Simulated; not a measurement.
Structure: InP as a honeycomb monolayer, at its r2SCAN minimum. The sheet's in-plane cell has a = 4.196 Å, b = 4.196 Å (γ = 120.0°), and its outermost atoms lie 0.41 Å apart along the normal. Around In lie 3 P at 2.46 Å; around P lie 3 In at 2.46 Å.

```
In P
1.0
     4.19552    0.00000    0.00000
    -2.09776    3.63342    0.00000
     0.00000    0.00000   24.60000
In P
1 1
Cartesian
  0.0000 2.4223 7.9930
  2.0978 1.2111 8.4070
```
The sheet repeats along a and b alone.

The questions ask for values computed with a PAW code on this geometry. (Calculated; non-magnetic; the phase may be known or hypothetical.)

Given (12×12×1 mesh): The LDA gap is indirect, 0.81 eV (K to Γ), below the direct gap of 1.13 eV at Γ.

**Question.** How does the gap change from LDA to r2SCAN (12×12×1)?

**Answer.** The r2SCAN gap is indirect, 1.46 eV (K to Γ), below the direct gap of 1.73 eV at Γ. The gap differs by +0.65 eV from LDA's.

**Question.** How does the gap change from LDA to HSE06 (6×6×1)?

**Answer.** HSE06 gives an indirect gap of 1.86 eV, from K to Γ; the least direct gap is 2.13 eV at Γ. The gap differs by +1.05 eV from LDA's.

**Question.** How does the gap change from LDA to HSE06+SOC (6×6×1)?

**Answer.** With HSE06+SOC the valence top lies at K and the conduction bottom at Γ, 1.85 eV higher; the smallest vertical gap, at Γ, is 2.07 eV. Spin-orbit coupling itself accounts for -0.01 eV. The gap differs by +1.04 eV from LDA's.

**Question.** What does Hartree-Fock give for the gap (6×6×1 mesh)?

**Answer.** Hartree-Fock gives an indirect gap of 7.02 eV, from K to Γ; the least direct gap is 7.21 eV at Γ. The gap differs by +6.21 eV from LDA's.

Only the levels marked +SOC include spin-orbit coupling.

The meshes of the hybrids are coarse, so their gaps aren't converged to the digits shown.

Run times: 8 timed runs behind this (inputs of 2 atoms) needed 6 to 40 s of wall time each (median 13 s), on 2 threads of AMD EPYC 7R13 (Zen 3), plus one NVIDIA H100 GPU for 5 of the runs. Among them: LDA single point, 6 s on 2 threads; r2SCAN relaxation, 6.9 s on one NVIDIA H100 GPU, with 2 threads; r2SCAN single point, 16 s on 2 threads; HSE06 single point, 34 s on one NVIDIA H100 GPU, with 2 threads. This isn't a like-for-like benchmark. The hosts were shared, so the times are rough. The program was a development build.
